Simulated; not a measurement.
Input file of a DFT run on ThSi2 with the program:

```yaml
crystal:
  lattice:
    - [4.1258859735, 0.0, 0.0]
    - [-2.0629429867, 3.5731220661, 0.0]
    - [0.0, 0.0, 4.1456801554]
  atoms:
    - { symbol: Th, position: [0.0, 0.0, 0.0] }
    - { symbol: Si, position: [0.3333333333, 0.6666666667, 0.5] }
    - { symbol: Si, position: [0.6666666667, 0.3333333333, 0.5] }
basis:
  ecutwfc: 500
  ecutrho_ratio: 4
kpoints:
  mp_grid: { grid: [10, 10, 8] }
hamiltonian:
  xc: r2scan
scf:
  occupations: { method: gaussian, width: 0.05 }
output:
  forces: true
  stress: true
  eigenvalues: true
relax:
  f_tol: 0.02
  max_steps: 40
  cell: { stress_tol: 0.2, fix: [volume] }
```

Launched as:
```sh
dft run input.yaml --threads 4 --pin off --max-ram 8192MiB --backend cpu --events-out ev --progress --plain --runs-dir out
```

The start was a prototype's sites filled with these elements; the Crystallography Open Database holds the compound in this structure.

Q: About how long does the run take on 4 threads of Arm Neoverse V2, with other jobs on the host, and how much memory does it need?

A: About 7.5 s, with a peak of 0.55 GiB.

What the program printed, in part:

```
Pseudopotentials: kind: paw
Pseudopotential: Th, paw, valence charge 12, recommended cutoff 500 eV (meta_gga), Th.paw
Pseudopotential: Si, paw, valence charge 4, recommended cutoff 500 eV (meta_gga), Si.paw
Crystal: 3 atoms, lattice volume = 61.117 Å³
Basis set: ecut = 500 eV, 1533 PW (Γ), exchange–correlation on 128×128×128 points (64 copies of the dense FFT grid, shifted against one another)
Bands: 14, of which v1, the nominal top of the filled ones, is band 10 counted from 1 (9 counted from 0)
Symmetry: 24 space group operations
Space group: P6/mmm (ITA 191), of the structure as read, at distance tolerance 3.9e-5 Å
k-points: 70 of 800
Initial density: superposition of atomic densities (neutral atoms: chi_scale 0, normalization atom), corrected by the library's trained network
Initial wavefunctions: pseudopotential atomic-orbital guess
Functional: x = r2scan, c = r2scan; τ floored in thin density (d = 2e-4 eV/Å³)
```

```
SCF iter   1: F=—  HF=-14524.507258 eV  |F-HF|=—  |Δ(HF+E_count)|=         —  Δρ=7.15e-3  dr2=5.17e-2  dr2_τ=1.98e-2
SCF iter   2: F=—  HF=-14524.570280 eV  |F-HF|=—  |Δ(HF+E_count)|=   6.30e-2  Δρ=4.12e-3  dr2=1.82e-2  dr2_τ=4.86e-4
SCF iter   3: F=—  HF=-14524.569705 eV  |F-HF|=—  |Δ(HF+E_count)|=   5.75e-4  Δρ=1.46e-3  dr2=4.05e-3  dr2_τ=7.03e-5
SCF iter   4: F=—  HF=-14524.568834 eV  |F-HF|=—  |Δ(HF+E_count)|=   8.72e-4  Δρ=3.82e-4  dr2=1.23e-4  dr2_τ=6.50e-6
SCF iter   5: F=—  HF=-14524.568882 eV  |F-HF|=—  |Δ(HF+E_count)|=   4.82e-5  Δρ=1.27e-4  dr2=1.12e-5  dr2_τ=2.95e-7
SCF iter   6: F=—  HF=-14524.568895 eV  |F-HF|=—  |Δ(HF+E_count)|=   1.34e-5  Δρ=4.54e-5  dr2=1.47e-6  dr2_τ=5.32e-8
SCF iter   7: F=—  HF=-14524.568896 eV  |F-HF|=—  |Δ(HF+E_count)|=   8.13e-7  Δρ=1.20e-5  dr2=1.41e-7  dr2_τ=8.14e-10
SCF iter   8: F=-14524.568896 eV  HF=-14524.568896 eV  |F-HF|=1.00e-9  |Δ(HF+E_count)|=   5.72e-8  Δρ=1.54e-6  dr2=2.63e-9  dr2_τ=2.48e-11
SCF 1 converged in 8 iterations: F = -14524.568896 eV  dr2 = 2.63e-9
relax step   1: F+E_penalty+E_count = -14524.56889600 eV  Δ(F+E_penalty+E_count) = +0.000e0 eV  max|allowed force component| = 2.097e-16 eV/Å  Δτ_max = 0.0000 Å  P = +0.216 GPa  Ω = 61.117 Å³  fix = [volume]  reactions: volume +0.216 GPa  (8 SCF iters, dr2 threshold 1.00e-7 eV, accepted)
...
SCF 2 converged in 4 iterations: F = -14524.570933 eV  dr2 = 2.82e-7
...
SCF iter   3: F=—  HF=-14524.570940 eV  |F-HF|=—  |Δ(HF+E_count)|=   2.57e-8  Δρ=7.66e-6  dr2=2.15e-8  dr2_τ=2.29e-9
SCF iter   4: F=—  HF=-14524.570940 eV  |F-HF|=—  |Δ(HF+E_count)|=   3.86e-8  Δρ=1.99e-6  dr2=1.86e-9  dr2_τ=1.08e-10
SCF iter   5: F=-14524.570940 eV  HF=-14524.570940 eV  |F-HF|=5.82e-11  |Δ(HF+E_count)|=   2.70e-9  Δρ=3.05e-7  dr2=4.20e-11  dr2_τ=1.67e-12
SCF 3 converged in 5 iterations: F = -14524.570940 eV  dr2 = 4.20e-11
```

```
SCF converged after 5 iterations
Free energy (F): -14524.570940 eV
E sigma→0 (E₀):  -14524.570130 eV
Entropy (-TS):   -0.001619 eV (-0.540 meV/atom)
Fermi energy:    13.426316 eV
--- Forces (eV/Å), atoms counted from 1 ---
  atom   1  Th     0.00000000     0.00000000     0.00000000
  atom   2  Si     0.00000000     0.00000000     0.00000000
  atom   3  Si     0.00000000     0.00000000     0.00000000
--- Stress (GPa, compression-positive) ---
        0.209097       0.000000       0.000000
        0.000000       0.209097       0.000000
        0.000000       0.000000       0.158787
  P = ⅓ Tr σ = 0.1923 GPa (1.923 kbar)
--- Band table (eV; the first three rows and the last of 70) ---
  k-point 0: bands = ["-27.2327", "-4.8477", "-4.6342", "-4.6342", "0.8309", "9.6234", "9.6234", "10.9824", "11.2029", "11.4267", "13.6874", "13.6874", "15.2697", "15.2697"]
  k-point 1: bands = ["-27.2304", "-4.9758", "-4.6258", "-4.6258", "1.0883", "9.6970", "9.6970", "9.9303", "11.5459", "12.0964", "13.3098", "13.3098", "15.0533", "15.0533"]
  k-point 2: bands = ["-27.2250", "-5.2554", "-4.6055", "-4.6055", "1.7270", "8.6782", "9.8951", "9.8951", "11.8988", "12.6249", "12.6249", "13.1382", "14.4997", "14.4997"]
  k-point 69: bands = ["-27.1829", "-5.1838", "-5.1127", "-4.9819", "3.4268", "4.2018", "9.0072", "10.7285", "10.7596", "14.4537", "14.5088", "14.9719", "15.6197", "15.8896"]
--- Relaxed structure (2 steps of the walk, 2 accepted, 1 SCFs on fresh bases) ---
  F+E_penalty+E_count = -14524.57093995 eV   max|allowed force component| = 2.168e-16 eV/Å   (the final SCF, on the basis selected at the relaxed cell)
  cell:  # Å, volume = 61.1168 Å³
    - [4.10992, 0.00000, 0.00000]
    - [-2.05496, 3.55930, 0.00000]
    - [0.00000, 0.00000, 4.17795]
  atoms:
    - { symbol: Th, position: [0.00000, 0.00000, 0.00000] }
    - { symbol: Si, position: [0.33333, 0.66667, 0.50000] }
    - { symbol: Si, position: [0.66667, 0.33333, 0.50000] }
```

In short (r²SCAN): energy lowered by 0.7 meV/atom, pressure 0.2 GPa, gap on the mesh zero (metallic).

These numbers lack spin–orbit coupling.
